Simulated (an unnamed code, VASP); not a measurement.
## One calculation of EuO, two programs

The input INCAR:

```
SYSTEM = EuO
ALGO     = Normal         ! electronic algorithm
EDIFF    = 1E-7           ! SCF threshold, eV
ENCUT    = 520            ! plane-wave cutoff, eV
GGA      = PE             ! functional
ISIF     = 2              ! what is computed and relaxed
ISMEAR   = 0              ! smearing method
ISPIN    = 2              ! spin polarisation
LASPH    = .True.         ! aspherical terms in the spheres
LCHARG   = .True.         ! write CHGCAR
LDAU     = .True.         ! DFT+U
LDAUJ    = 0.9 0        
LDAUL    = 3 -1           ! shell
LDAUPRINT= 1            
LDAUTYPE = 1            
LDAUU    = 4 0            ! U, eV
LELF     = .True.         ! ELF
LMAXMIX  = 6              ! l up to which the mixer works
LORBIT   = 11             ! projections on sites
LREAL    = .False.        ! projectors in reciprocal space
LVHAR    = .True.       
LWAVE    = .False.        ! write WAVECAR
MAGMOM   = 7 0            ! initial moments
NBANDS   = 22             ! bands
NELM     = 150            ! most SCF steps
PREC     = Accurate       ! precision mode
SIGMA    = 0.05           ! smearing width, eV
```

KPOINTS

```
k-points
0
Gamma
  6 6 6
  0 0 0
```

Contents of POSCAR:

```
EuO
1.0
    0.0000000000      2.8079997800      2.8079997800
    2.8079997800      0.0000000000      2.8079997800
    2.8079997800      2.8079997800      0.0000000000
Eu O
1 1
Direct
    0.0000000000      0.0000000000      0.0000000000
    0.2500000000      0.2500000000      0.2500000000
```

Input for the unnamed code:

```yaml
crystal:
  lattice:
    - [0.0, 2.80799978, 2.80799978]
    - [2.80799978, 0.0, 2.80799978]
    - [2.80799978, 2.80799978, 0.0]
  atoms:
    - { symbol: Eu, position: [0.0, 0.0, 0.0], spin: 7.0 }
    - { symbol: O, position: [0.25, 0.25, 0.25] }
basis:
  ecutwfc: 420
  ecutrho_ratio: 4
kpoints:
  mp_grid: { grid: [6, 6, 6] }
hamiltonian:
  xc: pbe
  hubbard: { sites: [{ site: 0, l: f, u: 4.0, j: 0.9 }] }
scf:
  occupations: { method: gaussian, width: 0.05 }
  lower_state_search: "off"
  max_iter: 150
output:
  forces: true
  stress: true
  eigenvalues: true
  populations: true
  hubbard: { sites: [{ site: 0, l: f }] }
magnetization:
  spin_polarized: true
```

Alike in both runs: task single point; functional PBE; k mesh 6 × 6 × 6; occupations gaussian, width 0.05 eV; collinear spin; Hubbard terms Eu f U = 4.0 eV, J = 0.9 eV.

```csv
,VASP,unnamed code
version,VASP 6.6.1,unnamed code
potentials or method,"VASP PAW PBE potentials, release 64 (Eu, O)","scalar-relativistic, plane waves, PAW"
plane-wave cutoff (eV),520,420
valence electrons in the cell,23,23
```

|  | VASP | unnamed code | unnamed code less VASP |
| --- | --- | --- | --- |
| gap on the k mesh at the Fermi level (eV) | none | 0.06 | - |
| pressure (GPa) | -3.6 | -3.3 | +0.26 |
| net moment per atom (μB) | 3.50 | 3.50 | +0.002 |
| size of the moment on the site where the two differ most (μB) | 6.62 | 6.61 | -0.003 |

Site moments also hang on the region over which each program counts them. The programs project onto different local orbitals, so the same U acts differently. A gap of «none» marks a metal or a gap that the smearing closes.

Caveats: spin-orbit coupling is left out, which moves the levels of the heavy elements; a cell with one magnetic atom can't hold antiferromagnetic order, which such compounds often take. The state reached can hang on the start; a lower one may exist.

How long it took:

|  | unnamed code | VASP |
| --- | --- | --- |
| wall time | 6.7 s | not given |
| run on | 2 threads | 1 core |
| processor | Arm Neoverse N1 | Intel Xeon Platinum 8488C (Sapphire Rapids) |
| launch command | `dft run input.yaml --threads 2 --pin off --max-ram 3072MiB --backend cpu --events-out ev --progress --plain --runs-dir out` | `mpirun -np 1 vasp_std > vasp.out` |

Each run was timed once on a host shared with other jobs, which can slow it. A time includes anything else that the run computed. The unnamed code was a development build.
